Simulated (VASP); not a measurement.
CoS2:

```
CELL_PARAMETERS angstrom
0.00000 2.85215 2.85215
2.85215 0.00000 2.85215
2.85215 2.85215 0.00000
ATOMIC_POSITIONS crystal
Co 0.00000 0.00000 0.00000
S 0.25000 0.25000 0.25000
S 0.75000 0.75000 0.75000
```

Measurements of this composition are mostly on another form, of space group No. 205.

Base run:

| Quantity | Value |
| --- | --- |
| Program | VASP 6.6.1 |
| Functional | LDA |
| Potentials or basis | VASP PAW LDA potentials, release 64 (Co, S) |
| Cutoff | 520 eV |
| k mesh | 6 × 6 × 6 |
| Occupations | gaussian, width 0.05 eV |
| Spin | collinear spin, ferromagnetic start |
| Starting moments | [2.0, 0.0, 0.0] μB |
| Hubbard terms | Co d U = 8 eV |

Its results: pressure 1.2 GPa; site moments Co +2.46; S -0.20 μB.

Problem. The run is repeated on the same cell with these changes: further incar settings from ALGO = Normal; EDIFF = 1e-06 to ALGO = Normal; EDIFF = 1e-06; NBANDS = 22; fixed moment from none to 0 μB. What comes out?

Solution. Pressure -3.6 GPa; site moments Co +1.74; S -0.57 μB.

Caveats: a cell with one magnetic atom can't hold antiferromagnetic order, which such compounds often take (some runs); the moment is held away from its start (some runs); the total moment is fixed, so each spin has its own Fermi level (some runs).

Of two timed runs behind this (LDA+U single point; inputs of 3 atoms), the shorter needed 47 s of wall time and the longer 48 s, on one MPI rank of AMD EPYC 7R13 (Zen 3). Launch command: `mpirun -np 1 vasp_std > vasp.out`. The hosts were shared with other jobs, which can slow a run.
